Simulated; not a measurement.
This SiC4 structure is the end of a relaxation. The cell was found from a structure generator's guess, not taken from experiment.

Method: DFT PBE, scalar-relativistic, plane waves, PAW. Cutoff 420 eV, Γ-centred mesh, Gaussian smearing, no spin polarisation.

```cif
data_structure
_symmetry_space_group_name_H-M 'P 1'
_symmetry_Int_Tables_number 1
_cell_length_a 4.3228
_cell_length_b 4.3228
_cell_length_c 4.1504
_cell_angle_alpha 102.556
_cell_angle_beta 102.556
_cell_angle_gamma 112.059
_cell_volume 66.22
loop_
_atom_site_label
_atom_site_type_symbol
_atom_site_fract_x
_atom_site_fract_y
_atom_site_fract_z
_atom_site_occupancy
Si1 Si 0.50000 0.50000 0.00000 1
C1 C 0.15284 0.15284 0.55166 1
C2 C 0.84716 0.84716 0.44834 1
C3 C 0.65048 0.65048 0.62528 1
C4 C 0.34952 0.34952 0.37472 1
```

Energies over the elements count from the elements' standard structures at the same level, with no fitted energy shifts.

Task: What space group does it have?

Result: C2/m (No. 12). Conventional cell: a = 4.831 Å, b = 7.170 Å, c = 4.150 Å, β = 112.9°. Si has 4 C at 1.96 Å and 2 C at 2.41 Å; C on its first site has 2 C at 1.37–1.41 Å and 1 Si at 1.96 Å; C on its second site is surrounded by 2 C at 1.41–1.42 Å, 1 Si at 1.96 Å, 1 C at 2.30 Å and 1 Si at 2.41 Å.

Task: What is its formation energy per atom?

Result: +0.98 eV/atom. A positive value: parting into the elements would lower its energy.

Task: Is it a metal?

Result: Yes, bands cross the Fermi level on the 10×10×10 mesh.

Task: From what recipe could a structure generator have reached it?

Result: One such recipe: 4-, 5-connected net, elements by coordination (C2/m, No. 12). Other recipes can lead to the same cell.

The last run used a 10×10×10 mesh for its 5-atom cell and Gaussian smearing of 0.10 eV. Weakly bound directions are ill-defined at this level, which has no dispersion term. The reference form of C is held partly by dispersion forces, which this level lacks. A structure relaxed within its symmetry needn't be a true minimum. Another cell of SiC4 relaxed alike, in P-1, lies 0.39 eV/atom lower, so this cell isn't the stable form at this level.

Wall-clock times, where recorded: PBE single point (3 runs, 5 atoms), 1.7 to 7.5 s each; PBE cell relaxation (4 runs, 5 to 10 atoms), 44 s to 5.7 min each. They ran on one thread of Arm Neoverse V1. Launch command: `dft run input.yaml --threads 1 --pin off --max-ram 2560MiB --backend cpu --events-out ev --progress --plain --runs-dir out`. This isn't a like-for-like benchmark. The hosts were shared with other jobs. The program was a development build.
